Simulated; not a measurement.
**Core-electron binding energies in Na₃YCl₆**

Cell: a diffraction structure from the COD whose atoms were relaxed with PBE, the cell held; a hole's nearest image is 6.9 Å away.

Space group P2_1/c (No. 14); a = 6.8558, b = 7.2550, c = 12.1574 Å, β = 123.45°.

| site | Wyckoff | site symmetry | x | y | z |
| --- | --- | --- | --- | --- | --- |
| Na1 | 4e | 1 | 0.2876 | 0.5791 | 0.7600 |
| Na5 | 2b | -1 | 0.5000 | 0.0000 | 0.0000 |
| Y7 | 2c | -1 | 0.0000 | 0.5000 | 0.0000 |
| Cl9 | 4e | 1 | 0.9036 | 0.4333 | 0.7603 |
| Cl13 | 4e | 1 | 0.2505 | 0.1942 | 0.0806 |
| Cl17 | 4e | 1 | 0.3811 | 0.6801 | 0.0658 |

One atom of each set is listed.

Method: Kohn–Sham DFT, PBE, plane waves and PAW, scalar-relativistic, 420 eV cutoff, Γ-centred 4×3×2 k-points, fixed occupations.

Each value is a total-energy difference between the cell with one core hole and the ground state (ΔSCF), counted from the top of the valence band. The cell with the hole is spin-polarised, as the shell with the hole is left with one unpaired spin. The periodic images are corrected with the calculated ε∞ = 2.76, 2.75, 2.77.

Ground-state potentials at the Na nuclei, against atom 5:

```
atom                               first shell  ΔV (V)
   5                       6 Cl at 2.72–2.87 Å    0.00
   1  7 Cl at 2.81–3.48 Å; also 1 Cl at 3.82 Å    0.37
```

Question: The potential gives the initial-state shift. What are the full Na 1s shifts against atom 5, with the screening of the hole?

Answer: atom 1: 0.51 eV (final-state part 0.14 eV).

The program doubts some values: the hole's higher moments are large; the potential far from the hole hasn't levelled off. Shifts between sites are good to a few tenths of an eV; absolute PBE values can be off by an eV or more, and the 3d and 4f lines of heavy atoms by several eV. Multiplets, satellites and widths aren't calculated.

Hardware: 4 threads of Arm Neoverse V1 (aarch64; 8 cores open to the job, memory cap 8.0 GiB, no GPU), a shared host with a load of 0.7 a core. Wall time 5.2 min, CPU time 21 min, peak memory 2.2 GiB.
